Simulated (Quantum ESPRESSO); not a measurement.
## WS2: zone-centre phonons and dielectric response under several settings

```
W S
1.0
     3.19000    0.00000    0.00000
    -1.59500    2.76262    0.00000
     0.00000    0.00000   20.00000
W S
1 2
Direct
  0.33333 0.66667 0.50000
  0.66667 0.33333 0.57800
  0.66667 0.33333 0.42200
```

All runs used Quantum ESPRESSO 7.5; k mesh 10 × 10 × 1; given cell, atoms relaxed; no spin polarisation; cutoff 762 eV; occupations smeared at first, fixed for the response.

| level | potentials | lowest optical mode without the field (cm⁻¹) | highest optical mode without the field (cm⁻¹) | ε∞ (mean) | ε0 (mean) | Born charge of atom 1 (e) |
| --- | --- | --- | --- | --- | --- | --- |
| LDA | GBRV 1.5 LDA | ? | ? | ? | ? | ? |
| PBE | GBRV 1.5 PBE | 287 | 426 | 3.73 | 3.7 | -0.34 |

**Question.** What stands in the row left open?

**Answer.** Lowest optical mode without the field 294 cm⁻¹; highest optical mode without the field 433 cm⁻¹; ε∞ 3.74; ε0 3.8; Born charge of atom 1 -0.45 e.

Caveats: on a mesh that holds Γ this program's dielectric tensor can be off by some percent beyond the error of the mesh.

For the row left open. Caveat: the mesh is thin for the dielectric tensor, Born charges and intensities, which usually come out too large; on a mesh that holds Γ this program's dielectric tensor can be off by some percent beyond the error of the mesh.

Wall time of the runs: PBE phonon run, 47 min; LDA phonon run, 50 min. They ran on one thread of AMD EPYC 7R43 (Zen 3). The times give a sense of scale, and aren't a controlled comparison. The hosts were shared with other jobs.
